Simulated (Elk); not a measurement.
# Band table of a virtual crystal with nuclear charges 46.91

```
cell (Å)
  -1.6054 1.6054 1.6054
  1.6054 -1.6054 1.6054
  1.6054 1.6054 -1.6054
atom  nuclear charge  fractional position
  1  46.91  0.0000 0.0000 0.0000
```

The cell is a prototype at a set volume, not relaxed; it needn't be the stable phase.

Computed with Elk 11.2.3 (with local patches); functional PBEsol, scalar-relativistic. Settings: a Γ-centred 17×17×17 k mesh, Fermi–Dirac smearing of 0.082 eV, R·Kmax = 7.5, lmax = 8, sphere radii Z=46.91 2.50 bohr, no spin polarisation. Methods: all-electron APW+lo with Dirac cores.

Fractional nuclear charges stand for the mean of neighbouring elements (virtual-crystal approximation).

Elk's basis wasn't converged run by run.

Path points, in fractions of the reciprocal vectors: Γ (0.000, 0.000, 0.000), H (0.500, -0.500, 0.500), N (0.000, 0.000, 0.500), P (0.250, 0.250, 0.250). The distance column jumps between branches of the path. Levels in eV from the Fermi level; bands 5 to 12, counted from the lowest band of the run. The gap is zero.

```
# k(1/Å) point b5 b6 b7 b8 b9 b10 b11 b12
0.000 Γ -7.75 -4.52 -4.52 -4.52 -3.08 -3.08 19.63 19.63
0.196 - -7.58 -4.51 -4.51 -4.47 -3.15 -3.04 18.97 19.68
0.391 - -7.09 -4.48 -4.48 -4.33 -3.39 -2.95 17.75 19.36
0.587 - -6.36 -4.41 -4.41 -4.09 -3.75 -2.77 16.64 17.91
0.783 - -5.59 -4.26 -4.26 -4.19 -3.79 -2.37 15.78 15.93
0.978 - -5.15 -4.67 -4.01 -4.01 -3.44 -1.47 13.85 13.85
1.174 - -5.16 -5.13 -3.65 -3.65 -3.08 0.04 11.87 11.87
1.370 - -5.54 -5.44 -3.21 -3.21 -2.73 1.98 10.10 10.10
1.566 - -5.85 -5.77 -2.75 -2.75 -2.46 4.14 8.65 8.65
1.761 - -6.05 -6.02 -2.37 -2.37 -2.28 6.23 7.67 7.67
1.957 H -6.12 -6.12 -2.22 -2.22 -2.22 7.32 7.32 7.32
2.155 - -6.04 -6.02 -2.44 -2.37 -2.21 6.88 6.90 7.67
2.352 - -5.85 -5.76 -3.02 -2.79 -2.17 5.80 6.14 8.63
2.550 - -5.63 -5.32 -3.72 -3.27 -2.12 4.46 5.51 9.98
2.748 - -5.60 -4.73 -4.39 -3.52 -2.06 3.05 5.12 11.55
2.945 - -5.83 -4.92 -4.01 -3.43 -2.00 1.71 4.90 13.19
3.143 - -6.08 -5.27 -3.30 -3.23 -1.97 0.60 4.80 14.12
3.341 N -6.19 -5.38 -3.12 -2.92 -1.95 0.10 4.77 14.13
3.538 - -6.14 -5.34 -3.15 -2.94 -2.12 -0.82 5.97 14.36
3.736 - -6.04 -5.23 -3.22 -2.97 -2.54 -2.39 8.41 15.03
3.934 - -6.05 -5.06 -3.72 -3.28 -3.09 -3.00 11.24 16.10
4.131 - -6.44 -4.87 -4.36 -3.65 -3.30 -3.03 14.21 17.43
4.329 - -7.09 -4.69 -4.49 -4.11 -3.23 -3.05 16.99 18.76
4.527 - -7.58 -4.57 -4.51 -4.42 -3.13 -3.07 18.97 19.50
4.724 Γ -7.75 -4.52 -4.52 -4.52 -3.08 -3.08 19.63 19.63
4.924 - -7.57 -4.55 -4.55 -4.39 -3.10 -3.10 19.17 19.17
5.123 - -7.07 -4.65 -4.65 -4.01 -3.14 -3.14 17.70 17.70
5.323 - -6.35 -4.80 -4.80 -3.33 -3.15 -3.15 15.74 15.74
5.522 - -5.57 -4.99 -4.99 -3.12 -3.12 -2.29 13.76 13.76
5.721 - -5.13 -5.13 -4.91 -3.06 -3.06 -0.83 11.46 11.92
5.921 - -5.18 -5.18 -4.53 -2.99 -2.99 0.98 9.29 10.24
6.120 - -5.13 -5.13 -4.47 -2.92 -2.92 3.11 7.71 8.75
6.319 - -4.98 -4.98 -4.71 -2.89 -2.89 5.47 6.74 7.47
6.419 P -4.89 -4.89 -4.89 -2.88 -2.88 6.28 6.91 6.91
6.519 - -5.08 -4.79 -4.79 -2.89 -2.89 6.13 6.42 6.42
6.718 - -5.42 -4.63 -4.63 -2.92 -2.92 5.68 5.68 5.92
6.918 - -5.53 -4.58 -4.58 -2.94 -2.94 5.30 5.30 5.88
7.117 - -5.34 -4.73 -4.73 -2.88 -2.88 5.29 5.29 5.97
7.316 - -5.05 -5.05 -4.83 -2.74 -2.74 5.60 5.60 6.15
7.516 - -5.45 -5.45 -4.08 -2.56 -2.56 6.10 6.10 6.42
7.715 - -5.80 -5.80 -3.23 -2.39 -2.39 6.66 6.66 6.76
7.914 - -6.03 -6.03 -2.50 -2.26 -2.26 7.13 7.13 7.13
8.114 H -6.12 -6.12 -2.22 -2.22 -2.22 7.32 7.32 7.32
9.809 P -4.89 -4.89 -4.89 -2.88 -2.88 6.28 6.91 6.91
9.906 - -5.03 -4.92 -4.71 -2.89 -2.88 5.99 6.03 7.32
10.102 - -5.24 -5.19 -4.23 -2.95 -2.89 4.32 5.32 8.93
10.298 - -5.58 -5.34 -3.60 -3.02 -2.90 2.74 4.97 10.97
10.494 - -5.94 -5.38 -3.08 -2.91 -2.83 1.33 4.82 12.93
10.689 - -6.16 -5.38 -3.11 -2.92 -2.11 0.28 4.78 13.98
10.787 N -6.19 -5.38 -3.12 -2.92 -1.95 0.10 4.77 14.13
```

Time and hardware: the Elk run behind this took 27 s of wall time on one thread of Arm Neoverse N1. Launch command: `OMP_NUM_THREADS=1 elk`. The host was shared with other jobs.
